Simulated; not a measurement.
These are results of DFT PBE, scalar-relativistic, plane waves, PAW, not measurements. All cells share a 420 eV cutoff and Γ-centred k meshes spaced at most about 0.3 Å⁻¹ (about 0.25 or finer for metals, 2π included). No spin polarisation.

Temperature and zero-point effects are left out.

Two forms of Ga2SnTe2 were relaxed alike.

A.

```yaml
crystal:
  lattice:
    - [4.01384, 0.00000, 0.00000]
    - [-2.00692, 3.47609, 0.00000]
    - [0.00000, 0.00000, 11.99891]
  atoms:
    - { symbol: Ga, position: [0.00000, 0.00000, 0.27640] }
    - { symbol: Ga, position: [0.00000, 0.00000, 0.72360] }
    - { symbol: Sn, position: [0.00000, 0.00000, 0.50000] }
    - { symbol: Te, position: [0.33333, 0.66667, 0.16595] }
    - { symbol: Te, position: [0.66667, 0.33333, 0.83405] }
```

B.

```yaml
crystal:
  lattice:
    - [4.10183, 0.00000, 0.00000]
    - [0.00000, 4.10183, 0.00000]
    - [0.00000, 0.00000, 8.17630]
  atoms:
    - { symbol: Ga, position: [0.00000, 0.50000, 0.50000] }
    - { symbol: Ga, position: [0.50000, 0.00000, 0.50000] }
    - { symbol: Sn, position: [0.00000, 0.00000, 0.00000] }
    - { symbol: Te, position: [0.50000, 0.50000, 0.21152] }
    - { symbol: Te, position: [0.50000, 0.50000, 0.78848] }
```

Question: Which is lower in energy, and by how much?

Answer: A is lower, by 38 meV/atom. A has space group P-3m1 (No. 164), 33.5 Å³/atom and no gap on its mesh; B has space group P4/mmm (No. 123), 27.5 Å³/atom and no gap. Counting Te atoms around Ga and Sn (those within 1.25 times the shortest such distance or 1.15 times the sum of covalent radii; the shortest distance is added where it is long for a bond), A has Ga 3, Sn 6 from 4.6 Å and B has Ga 4 from 3.1 Å, Sn 8 from 3.4 Å. Both come from invented guesses.

Weakly bound directions are ill-defined at this level, which has no dispersion term (P-3m1), and this can change margins and order among such cells. Spin–orbit coupling, which can matter for Te, is left out. Cells relaxed within their symmetry can be saddle points.
